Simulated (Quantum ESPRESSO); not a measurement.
# 2H-WSe2, 3 layers, AA' stacking against a metal electrode: a series in the charge of the slab, part 2 of 3

Wanted: a table for 2H-WSe2, 3 layers, AA' stacking against a metal electrode against the charge of the slab, and what can be fitted to it.

Quantum ESPRESSO 7.5; plane-wave DFT, PBE, GBRV ultrasoft pseudopotentials.

So far. Step 2 (Relaxing cell and ions of the reference):  The last row is no step: it is a fresh SCF in the final cell with a new plane-wave basis, +4 meV from the row before.

### Step 3. Ground state, 0 ×10¹³ e/cm²

A run under open boundaries on these atoms gives the vacuum levels.

Level of this step: plane-wave DFT, PBE, GBRV ultrasoft pseudopotentials (Quantum ESPRESSO 7.5).

m2.esm.in

```
&control
  prefix = 'm2.esm'
  outdir = './out'
  pseudo_dir = './pseudo'
  calculation = 'scf'
  tprnfor = .true.
/
&system
  ibrav = 0
  nat = 9
  ntyp = 2
  ecutwfc = 40
  ecutrho = 200
  occupations = 'smearing'
  smearing = 'fd'
  degauss = 0.004
  assume_isolated = 'esm'
  esm_bc = 'bc3'
  tot_charge = 0.0
/
&electrons
  conv_thr = 1e-08
  mixing_beta = 0.4
  electron_maxstep = 120
  mixing_mode = 'plain'
/
ATOMIC_SPECIES
  Se  78.9710  se_pbe_v1.uspp.F.UPF
  W   183.8400  w_pbe_v1.2.uspp.F.UPF
CELL_PARAMETERS angstrom
  3.28444805500000 0.00000000000000 0.00000000000000
  -1.64222402700000 2.84441545300000 0.00000000000000
  0.00000000000000 0.00000000000000 33.62104380200000
ATOMIC_POSITIONS crystal
  Se  0.333333333300 0.666666666700 -0.182565868720
  W   0.000000000000 0.000000000000 -0.132420884620
  Se  0.333333333300 0.666666666700 -0.082283749620
  Se  0.000000000000 0.000000000000 0.009364341380
  W   0.333333333300 0.666666666700 0.059486552880
  Se  0.000000000000 0.000000000000 0.109608764380
  Se  0.333333333300 0.666666666700 0.201256855380
  W   0.000000000000 0.000000000000 0.251393990380
  Se  0.333333333300 0.666666666700 0.301538974480
K_POINTS automatic
  24 24 1 0 0 0
```

Started as:

```sh
OMP_NUM_THREADS=1 mpirun -n 16 pw.x -nk 16 -in m2.esm.in > m2.esm.out
```

What it wrote:

```text
[banner, memory and clock lines left out]
Program PWSCF v.7.5 starts
[citation notice left out]

[...]
Message from routine setup:
[...]
bravais-lattice index     =            0
     lattice parameter (alat)  =       6.2067  a.u.
     unit-cell volume          =    2119.6454 (a.u.)^3
     number of atoms/cell      =            9
     number of atomic types    =            2
     number of electrons       =        78.00
     number of Kohn-Sham states=           47
     kinetic-energy cutoff     =      40.0000  Ry
     charge density cutoff     =     200.0000  Ry
     scf convergence threshold =      1.0E-08
     mixing beta               =       0.4000
     number of iterations used =            8  plain     mixing
     Exchange-correlation= SLA  PW   PBE  PBE
                           (   1   4   3   4   0   0   0)

     Effective Screening Medium Method
     Boundary Conditions: Vacuum-Slab-Metal
     total charge in unit cell        =   0.0000
     grid points for fit at edges     =        4

[...]
PseudoPot. # 1 for Se read from file:
     ./pseudo/se_pbe_v1.uspp.F.UPF
     Pseudo is Ultrasoft + core correction, Zval =  6.0
     Generated by new atomic code, or converted to UPF format
     Using radial grid of  877 points,  6 beta functions with:
                l(1) =   0
                l(2) =   0
                l(3) =   1
                l(4) =   1
                l(5) =   2
                l(6) =   2
     Q(r) pseudized with  8 coefficients,  rinner =    1.300   1.300   1.300
                                                       1.300   1.300

     PseudoPot. # 2 for W  read from file:
     ./pseudo/w_pbe_v1.2.uspp.F.UPF
     Pseudo is Ultrasoft + core correction, Zval = 14.0
     Generated by new atomic code, or converted to UPF format
     Using radial grid of  923 points,  8 beta functions with:
                l(1) =   0
                l(2) =   0
                l(3) =   0
                l(4) =   1
                l(5) =   1
                l(6) =   2
                l(7) =   2
                l(8) =   3
     Q(r) pseudized with  6 coefficients,  rinner =    1.350   1.350   1.350
                                                       1.350   1.350   1.350
                                                       1.350

     atomic species   valence    mass     pseudopotential
     Se                6.00    78.97100     Se( 1.00)
     W                14.00   183.84000     W ( 1.00)

      6 Sym. Ops. (no inversion) found

[...]
number of k points=    61  Fermi-Dirac smearing, width (Ry)=  0.0040
[...]
Dense  grid:   100883 G-vectors     FFT dimensions: (  27,  27, 288)

     Smooth grid:    72555 G-vectors     FFT dimensions: (  25,  25, 256)

     Initial potential from superposition of free atoms

     starting charge      77.6986, renormalised to      78.0000

     negative rho (up, down):  1.948E-01 0.000E+00
     Starting wfcs are   63 randomized atomic wfcs

     per-process dynamical memory:   123.6 Mb

     Self-consistent Calculation

     iteration #  1     ecut=    40.00 Ry     beta= 0.40
     Davidson diagonalization with overlap
     ethr =  1.00E-02,  avg # of iterations =  2.0

     Threshold (ethr) on eigenvalues was too large:
     Diagonalizing with lowered threshold

     Davidson diagonalization with overlap
     ethr =  8.15E-05,  avg # of iterations = 15.9

     negative rho (up, down):  1.976E-01 0.000E+00

     total energy              =    -739.35587033 Ry
     estimated scf accuracy    <       0.22114734 Ry

     iteration #  2     ecut=    40.00 Ry     beta= 0.40
[...]
negative rho (up, down):  2.005E-01 0.000E+00

[...]
total energy              =    -739.35571406 Ry
     estimated scf accuracy    <       0.04847017 Ry

     iteration #  3     ecut=    40.00 Ry     beta= 0.40
[...]
negative rho (up, down):  2.019E-01 0.000E+00

[...]
total energy              =    -739.37154567 Ry
     estimated scf accuracy    <       0.01214100 Ry

     iteration #  4     ecut=    40.00 Ry     beta= 0.40
[...]
negative rho (up, down):  2.020E-01 0.000E+00

[...]
total energy              =    -739.38522946 Ry
     estimated scf accuracy    <       0.01934897 Ry

     iteration #  5     ecut=    40.00 Ry     beta= 0.40
[...]
negative rho (up, down):  2.026E-01 0.000E+00

[...]
total energy              =    -739.37820102 Ry
     estimated scf accuracy    <       0.01090921 Ry

     iteration #  6     ecut=    40.00 Ry     beta= 0.40
[...]
negative rho (up, down):  2.039E-01 0.000E+00

[...]
total energy              =    -739.38518825 Ry
     estimated scf accuracy    <       0.00393529 Ry

[...]
iteration # 18     ecut=    40.00 Ry     beta= 0.40
[...]
c_bands:  2 eigenvalues not converged
[...]
negative rho (up, down):  2.034E-01 0.000E+00

[...]
total energy              =    -739.38364015 Ry
     estimated scf accuracy    <       0.00000002 Ry

     iteration # 19     ecut=    40.00 Ry     beta= 0.40
[...]
c_bands:  4 eigenvalues not converged
[...]
negative rho (up, down):  2.034E-01 0.000E+00

[...]
total energy              =    -739.38364027 Ry
     estimated scf accuracy    <       0.00000002 Ry

     iteration # 20     ecut=    40.00 Ry     beta= 0.40
[...]
c_bands:  3 eigenvalues not converged
[...]
negative rho (up, down):  2.034E-01 0.000E+00

[...]
total energy              =    -739.38364026 Ry
     estimated scf accuracy    <       0.00000002 Ry

     iteration # 21     ecut=    40.00 Ry     beta= 0.40
[...]
negative rho (up, down):  2.034E-01 0.000E+00

[...]
End of self-consistent calculation

          k = 0.0000 0.0000 0.0000 (  9103 PWs)   bands (ev):

   -79.1174 -79.1143 -79.1142 -43.3597 -43.3566 -43.3560 -43.2243 -43.2243
   -43.2200 -43.2200 -43.2196 -43.2196 -20.0177 -19.9084 -19.8105 -18.8339
   -18.6522 -18.5085 -11.7938 -11.3883 -10.9530  -8.1505  -7.3759  -7.3759
    -7.3689  -7.3585  -7.3585  -7.3557  -7.3557  -6.4543  -6.2594  -6.2594
    -6.2282  -6.2282  -6.2128  -6.2128  -5.7313  -5.1339  -4.8562  -2.1215
    -2.1212  -2.1033  -2.0999  -2.0616  -2.0536  -1.9955  -1.9865

          k = 0.0000 0.0481 0.0000 (  9087 PWs)   bands (ev):

   -79.1172 -79.1141 -79.1141 -43.3589 -43.3557 -43.3553 -43.2283 -43.2251
   -43.2239 -43.2238 -43.2207 -43.2206 -19.9911 -19.8820 -19.7841 -18.8191
   -18.6385 -18.4958 -11.7597 -11.3548 -10.9191  -8.1779  -7.4611  -7.4423
    -7.4392  -7.4166  -7.3505  -7.3326  -7.3291  -6.6351  -6.3076  -6.2757
    -6.2595  -6.2318  -6.2316  -6.1409  -5.7248  -5.1469  -4.8921  -2.1742
    -2.1599  -2.0872  -2.0845  -2.0544  -2.0451  -2.0087  -1.9328

[...]
the Fermi energy is    -4.3306 ev

!    total energy              =    -739.38364028 Ry
     estimated scf accuracy    <          4.9E-09 Ry
     smearing contrib. (-TS)   =      -0.00000014 Ry
     internal energy E=F+TS    =    -739.38364014 Ry

     The total energy is F=E-TS. E is the sum of the following terms:
     one-electron contribution = -101445.39206705 Ry
     hartree contribution      =   50709.41815935 Ry
     xc contribution           =    -302.24635504 Ry
     ewald contribution        =   50298.83662261 Ry

     convergence has been achieved in  21 iterations

     negative rho (up, down):  2.034E-01 0.000E+00

     Forces acting on atoms (cartesian axes, Ry/au):

     atom    1 type  1   force =     0.00000000    0.00000000   -0.00491748
     atom    2 type  2   force =     0.00000000    0.00000000   -0.00249796
     atom    3 type  1   force =     0.00000000   -0.00000000   -0.00008383
     atom    4 type  1   force =     0.00000000    0.00000000   -0.00021480
     atom    5 type  2   force =     0.00000000    0.00000000    0.00001636
     atom    6 type  1   force =     0.00000000    0.00000000    0.00019106
     atom    7 type  1   force =     0.00000000   -0.00000000    0.00011581
     atom    8 type  2   force =     0.00000000   -0.00000000    0.00254560
     atom    9 type  1   force =     0.00000000    0.00000000    0.00490023

     Total force =     0.007811     Total SCF correction =     0.000243

[...]
```

Wall time 3.1 min (16 MPI ranks of Arm Neoverse V1, shared host); peak memory 3 GiB.

Numbers from this step:

```
Fermi energy                                                   : -4.331 eV
vacuum line at the lower end of the cell, over the Fermi level : 4.329 eV
slope of the potential above                                   : 1.97e-5 eV/Å
vacuum line at the upper end of the cell, over the Fermi level : 4.331 eV
```

The potential energy, planar mean oscillates, so the rows of the table below give means over windows of 2 Å about each position, cut where the curve ends. Its maxima inside the range that stand out by 2 % of the span (Å: eV): -5.4: -6.12, -3.6: -6.22, -1.3: 3.27, 1.2: -6.23, 2.9: -6.16, 5.2: 3.28, 7.6: -6.14, 9.3: -6.09. Its minima: -6.1: -17.1, -4.4: -12.0, -2.8: -17.2, 0.3: -17.2, 2.0: -12.0, 3.6: -17.1, 6.8: -17.2, 8.4: -12.0, 10.2: -17.2.

Electrostatic potential energy of an electron; zero at the Fermi level. The potential energy, planar mean by z; means over each step:

```tsv
z (Å)	potential energy, planar mean (eV)
-16	4.33
-14	4.33
-12	4.33
-10	4.33
-8	3.64
-6	-9.80
-4	-9.86
-2	-4.71
0	-7.82
2	-9.04
4	-7.83
6	-4.72
8	-9.84
10	-9.79
12	3.63
14	4.33
16	4.33
```

Inside the slab this potential holds the local part of the pseudopotentials, which can be repulsive at the nuclei; only its value in the vacuum has a meaning of its own.

### Step 4. Self-consistent run, 1 ×10¹³ e/cm²

m3.esm.in, as its differences from the input of step 3:

```diff
@@ -1,3 +1,3 @@
 &control
-  prefix = 'm2.esm'
+  prefix = 'm3.esm'
   outdir = './out'
@@ -18,3 +18,3 @@
   esm_bc = 'bc3'
-  tot_charge = 0.0
+  tot_charge = 0.00955
 /
@@ -25,2 +25,3 @@
   mixing_mode = 'plain'
+  startingpot = 'file'
 /
```

Started as:

```sh
cp -r out/m2.esm.save out/m3.esm.save
OMP_NUM_THREADS=1 mpirun -n 16 pw.x -nk 16 -in m3.esm.in > m3.esm.out
```

What it wrote:

```text
[banner, memory and clock lines left out]
Program PWSCF v.7.5 starts
[...]
Message from routine setup:
[...]
number of electrons       =        77.99
     number of Kohn-Sham states=           47
     kinetic-energy cutoff     =      40.0000  Ry
     charge density cutoff     =     200.0000  Ry
[...]
number of k points=    61  Fermi-Dirac smearing, width (Ry)=  0.0040
[...]
Dense  grid:   100883 G-vectors     FFT dimensions: (  27,  27, 288)
[...]
The initial density is read from file :
[...]
negative rho (up, down):  2.033E-01 0.000E+00
     Starting wfcs are   63 randomized atomic wfcs
[...]
negative rho (up, down):  2.035E-01 0.000E+00
[...]
estimated scf accuracy    <       0.02771472 Ry
[...]
negative rho (up, down):  2.035E-01 0.000E+00
[...]
estimated scf accuracy    <      42.37362176 Ry
[...]
negative rho (up, down):  2.035E-01 0.000E+00
[...]
estimated scf accuracy    <       0.11589466 Ry
[...]
negative rho (up, down):  2.035E-01 0.000E+00
[...]
estimated scf accuracy    <       0.00462804 Ry
[...]
negative rho (up, down):  2.034E-01 0.000E+00
[...]
estimated scf accuracy    <       0.00455804 Ry
[...]
negative rho (up, down):  2.034E-01 0.000E+00
[...]
estimated scf accuracy    <       0.00444804 Ry
[...]
negative rho (up, down):  2.034E-01 0.000E+00
[...]
estimated scf accuracy    <       0.00416283 Ry
[...]
negative rho (up, down):  2.034E-01 0.000E+00
[...]
estimated scf accuracy    <       0.00358081 Ry
[...]
negative rho (up, down):  2.034E-01 0.000E+00
[...]
estimated scf accuracy    <       0.00336753 Ry
[...]
negative rho (up, down):  2.034E-01 0.000E+00
[...]
estimated scf accuracy    <       0.00321042 Ry
[...]
negative rho (up, down):  2.034E-01 0.000E+00
[...]
estimated scf accuracy    <       0.00380815 Ry
[...]
negative rho (up, down):  2.034E-01 0.000E+00
[...]
estimated scf accuracy    <       0.00130332 Ry
[...]
negative rho (up, down):  2.034E-01 0.000E+00
[...]
estimated scf accuracy    <       0.00053922 Ry
[...]
negative rho (up, down):  2.034E-01 0.000E+00
[...]
estimated scf accuracy    <       0.00088822 Ry
[...]
negative rho (up, down):  2.034E-01 0.000E+00
[...]
estimated scf accuracy    <       0.00055429 Ry
[...]
negative rho (up, down):  2.034E-01 0.000E+00
[...]
estimated scf accuracy    <       0.00009179 Ry
[...]
negative rho (up, down):  2.034E-01 0.000E+00
[...]
estimated scf accuracy    <       0.00007584 Ry
[...]
negative rho (up, down):  2.034E-01 0.000E+00
[...]
estimated scf accuracy    <       0.00006378 Ry
[...]
negative rho (up, down):  2.034E-01 0.000E+00
[...]
estimated scf accuracy    <       0.00004622 Ry
[...]
negative rho (up, down):  2.034E-01 0.000E+00
[...]
estimated scf accuracy    <       0.00004788 Ry
[...]
negative rho (up, down):  2.034E-01 0.000E+00
[...]
estimated scf accuracy    <       0.00000893 Ry
[...]
negative rho (up, down):  2.034E-01 0.000E+00
[...]
estimated scf accuracy    <       0.00002884 Ry
[...]
negative rho (up, down):  2.034E-01 0.000E+00
[...]
estimated scf accuracy    <       0.00000851 Ry
[...]
negative rho (up, down):  2.034E-01 0.000E+00
[...]
estimated scf accuracy    <       0.00000108 Ry
[...]
negative rho (up, down):  2.034E-01 0.000E+00
[...]
estimated scf accuracy    <       0.00000563 Ry
[...]
negative rho (up, down):  2.034E-01 0.000E+00
[...]
estimated scf accuracy    <       0.00000583 Ry
[...]
negative rho (up, down):  2.034E-01 0.000E+00
[...]
estimated scf accuracy    <       0.00000442 Ry
[...]
negative rho (up, down):  2.034E-01 0.000E+00
[...]
estimated scf accuracy    <       0.00000047 Ry
[...]
negative rho (up, down):  2.034E-01 0.000E+00
[...]
estimated scf accuracy    <       0.00000013 Ry
[...]
negative rho (up, down):  2.034E-01 0.000E+00
[...]
estimated scf accuracy    <       0.00000007 Ry
[...]
negative rho (up, down):  2.034E-01 0.000E+00
[...]
estimated scf accuracy    <       0.00000017 Ry
[...]
negative rho (up, down):  2.034E-01 0.000E+00
[...]
estimated scf accuracy    <       0.00000015 Ry
[...]
negative rho (up, down):  2.034E-01 0.000E+00
[...]
estimated scf accuracy    <       0.00000001 Ry
[...]
negative rho (up, down):  2.034E-01 0.000E+00
[...]
the Fermi energy is    -5.9223 ev
!    total energy              =    -739.37990422 Ry
     estimated scf accuracy    <          4.5E-10 Ry
     smearing contrib. (-TS)   =      -0.00012963 Ry
     internal energy E=F+TS    =    -739.37977459 Ry
[...]
one-electron contribution = -101439.10060141 Ry
     hartree contribution      =   50703.12496902 Ry
     xc contribution           =    -302.24076481 Ry
     ewald contribution        =   50298.83662261 Ry
     convergence has been achieved in  34 iterations
     negative rho (up, down):  2.034E-01 0.000E+00
[...]
Total force =     0.007799     Total SCF correction =     0.000103
[...]
```

It took 4.9 min on 16 MPI ranks; peak memory 3 GiB; 78 min of CPU time.

Read from the output:

| Item | Value |
| --- | --- |
| Fermi energy | -5.922 eV |
| vacuum line at the lower end of the cell, over the Fermi level | 4.778 eV |
| slope of the potential above | 0.1850 eV/Å |
| vacuum line at the upper end of the cell, over the Fermi level | 5.922 eV |

Inside the slab this potential holds the local part of the pseudopotentials, which can be repulsive at the nuclei; only its value in the vacuum has a meaning of its own.

### Step 5. SCF with pw.x, -1.5 ×10¹³ e/cm²

m1.esm.in, as its differences from the input of step 4:

```diff
@@ -1,3 +1,3 @@
 &control
-  prefix = 'm3.esm'
+  prefix = 'm1.esm'
   outdir = './out'
@@ -18,3 +18,3 @@
   esm_bc = 'bc3'
-  tot_charge = 0.00955
+  tot_charge = -0.01432
 /
```

Started as:

```sh
cp -r out/m2.esm.save out/m1.esm.save
OMP_NUM_THREADS=1 mpirun -n 16 pw.x -nk 16 -in m1.esm.in > m1.esm.out
```

What it wrote:

```text
[banner, memory and clock lines left out]
Program PWSCF v.7.5 starts
[...]
Message from routine setup:
[...]
number of electrons       =        78.01
     number of Kohn-Sham states=           47
     kinetic-energy cutoff     =      40.0000  Ry
     charge density cutoff     =     200.0000  Ry
[...]
number of k points=    61  Fermi-Dirac smearing, width (Ry)=  0.0040
[...]
Dense  grid:   100883 G-vectors     FFT dimensions: (  27,  27, 288)
[...]
The initial density is read from file :
[...]
negative rho (up, down):  2.034E-01 0.000E+00
     Starting wfcs are   63 randomized atomic wfcs
[...]
negative rho (up, down):  2.034E-01 0.000E+00
[...]
estimated scf accuracy    <       0.16639419 Ry
[...]
negative rho (up, down):  2.028E-01 0.000E+00
[...]
estimated scf accuracy    <     712.32742524 Ry
[...]
negative rho (up, down):  2.028E-01 0.000E+00
[...]
estimated scf accuracy    <       0.80863464 Ry
[...]
negative rho (up, down):  2.028E-01 0.000E+00
[...]
estimated scf accuracy    <       0.02010363 Ry
[...]
negative rho (up, down):  2.028E-01 0.000E+00
[...]
estimated scf accuracy    <       0.01513607 Ry
[...]
negative rho (up, down):  2.028E-01 0.000E+00
[...]
estimated scf accuracy    <       0.01071141 Ry
[...]
negative rho (up, down):  2.027E-01 0.000E+00
[...]
estimated scf accuracy    <       0.00923913 Ry
[...]
negative rho (up, down):  2.027E-01 0.000E+00
[...]
estimated scf accuracy    <       0.00794956 Ry
[...]
negative rho (up, down):  2.027E-01 0.000E+00
[...]
estimated scf accuracy    <       0.00705370 Ry
[...]
negative rho (up, down):  2.027E-01 0.000E+00
[...]
estimated scf accuracy    <       0.00665015 Ry
[...]
negative rho (up, down):  2.033E-01 0.000E+00
[...]
estimated scf accuracy    <       0.00623372 Ry
[...]
negative rho (up, down):  2.032E-01 0.000E+00
[...]
estimated scf accuracy    <       0.00883908 Ry
[...]
negative rho (up, down):  2.032E-01 0.000E+00
[...]
estimated scf accuracy    <       0.00058092 Ry
[...]
negative rho (up, down):  2.032E-01 0.000E+00
[...]
estimated scf accuracy    <       0.00021135 Ry
[...]
negative rho (up, down):  2.032E-01 0.000E+00
[...]
estimated scf accuracy    <       0.00002813 Ry
[...]
negative rho (up, down):  2.033E-01 0.000E+00
[...]
estimated scf accuracy    <       0.00011255 Ry
[...]
negative rho (up, down):  2.033E-01 0.000E+00
[...]
estimated scf accuracy    <       0.00003537 Ry
[...]
negative rho (up, down):  2.033E-01 0.000E+00
[...]
estimated scf accuracy    <       0.00001818 Ry
[...]
negative rho (up, down):  2.033E-01 0.000E+00
[...]
estimated scf accuracy    <       0.00001031 Ry
[...]
negative rho (up, down):  2.033E-01 0.000E+00
[...]
estimated scf accuracy    <       0.00000192 Ry
[...]
negative rho (up, down):  2.033E-01 0.000E+00
[...]
estimated scf accuracy    <       0.00000159 Ry
[...]
negative rho (up, down):  2.033E-01 0.000E+00
[...]
estimated scf accuracy    <       0.00000117 Ry
[...]
negative rho (up, down):  2.033E-01 0.000E+00
[...]
estimated scf accuracy    <       0.00000017 Ry
[...]
negative rho (up, down):  2.033E-01 0.000E+00
[...]
estimated scf accuracy    <       0.00000023 Ry
[...]
negative rho (up, down):  2.033E-01 0.000E+00
[...]
estimated scf accuracy    <       0.00000022 Ry
[...]
negative rho (up, down):  2.033E-01 0.000E+00
[...]
estimated scf accuracy    <       0.00000004 Ry
[...]
negative rho (up, down):  2.033E-01 0.000E+00
[...]
estimated scf accuracy    <       0.00000002 Ry
[...]
negative rho (up, down):  2.033E-01 0.000E+00
[...]
estimated scf accuracy    <       0.00000001 Ry
[...]
negative rho (up, down):  2.033E-01 0.000E+00
[...]
the Fermi energy is    -2.2038 ev
!    total energy              =    -739.38687646 Ry
     estimated scf accuracy    <          6.8E-10 Ry
     smearing contrib. (-TS)   =      -0.00021299 Ry
     internal energy E=F+TS    =    -739.38666347 Ry
[...]
one-electron contribution = -101454.72380072 Ry
     hartree contribution      =   50718.75436753 Ry
     xc contribution           =    -302.25385289 Ry
     ewald contribution        =   50298.83662261 Ry
     convergence has been achieved in  29 iterations
     negative rho (up, down):  2.033E-01 0.000E+00
[...]
Total force =     0.008139     Total SCF correction =     0.000158
[...]
```

Run time: 4.5 min. Hardware: 16 MPI ranks; peak memory 3 GiB.

Numbers from this step:

| Property | Result |
| --- | --- |
| Fermi energy | -2.204 eV |
| vacuum line at the lower end of the cell, over the Fermi level | 3.901 eV |
| slope of the potential above | -0.2773 eV/Å |
| vacuum line at the upper end of the cell, over the Fermi level | 2.204 eV |

Inside the slab this potential holds the local part of the pseudopotentials, which can be repulsive at the nuclei; only its value in the vacuum has a meaning of its own.

(Part 2 of 3 ends here.)

[Logs are printed without paths, hosts, clocks, repeated set-up lines and the standing remarks that a program may print on its own settings, such as how far it seeks lower states.]

[Hosts, paths, dates, database ids (printed as entryN), source tags and the programs' standing remarks are cut or masked in the printed files.]

[Maps of the electrostatic potential energy from the unnamed code leave out the sawtooth potential of an applied field or a dipole correction, so their vacuum need not be flat; planar profiles and work functions include it.]
